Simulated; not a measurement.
## Formation energy of NbN (zincblende structure)

Method: PBE, scalar-relativistic; collinear spin; PAW, 420 eV, Γ-centred 12×12×12 mesh, 0.05 eV Gaussian smearing. The datasets are the program's generated set soft_2.

This is a trial structure; measured cells of the compound in the Crystallography Open Database are in space groups P-6m2, P63/mmc, Fm-3m (rock salt).

It takes space group F-43m (No. 216, cubic). Conventional cell: a = 4.764 Å, b = 4.764 Å, c = 4.764 Å, α = 90.00°, β = 90.00°, γ = 90.00°. Nb (site symmetry -43m) is surrounded by 4 N at 2.06 Å. N (site symmetry -43m) is surrounded by 4 Nb at 2.06 Å. (Neighbours are counted to 15 % beyond the shortest distance.)

The elements were computed in their standard states (gases as isolated molecules) with the same datasets, cutoff and functional. Absolute energies hang on the potentials; compare differences alone.

Energy of the relaxed cell (2 atoms, smearing extrapolated to zero): -4937.716 eV. Elements, in eV/atom: Nb -4552.283, N -384.013.

Question: What is the formation energy?

Answer: [-4937.716 − (1 × -4552.283 + 1 × -384.013)] / 2 = -0.71 eV/atom, or -69 kJ per mole of atoms.

The value is for 0 K, without zero-point energy and without any correction for the binding of gas molecules. The functional's error in the binding of N₂ enters directly. A negative value shows stability against the elements alone, not against other compounds or structures.

The run behind this (2 atoms in its input, 2 SCF iterations) needed 20 s (wall time) on 2 threads of Arm Neoverse V2, with a peak memory of 0.35 GiB. The command was `dft run input.yaml --threads 2 --pin off --max-ram 2662MiB --backend cpu --events-out ev --progress --plain --runs-dir out`. The host was shared, so the time is rough. The program was a development build.
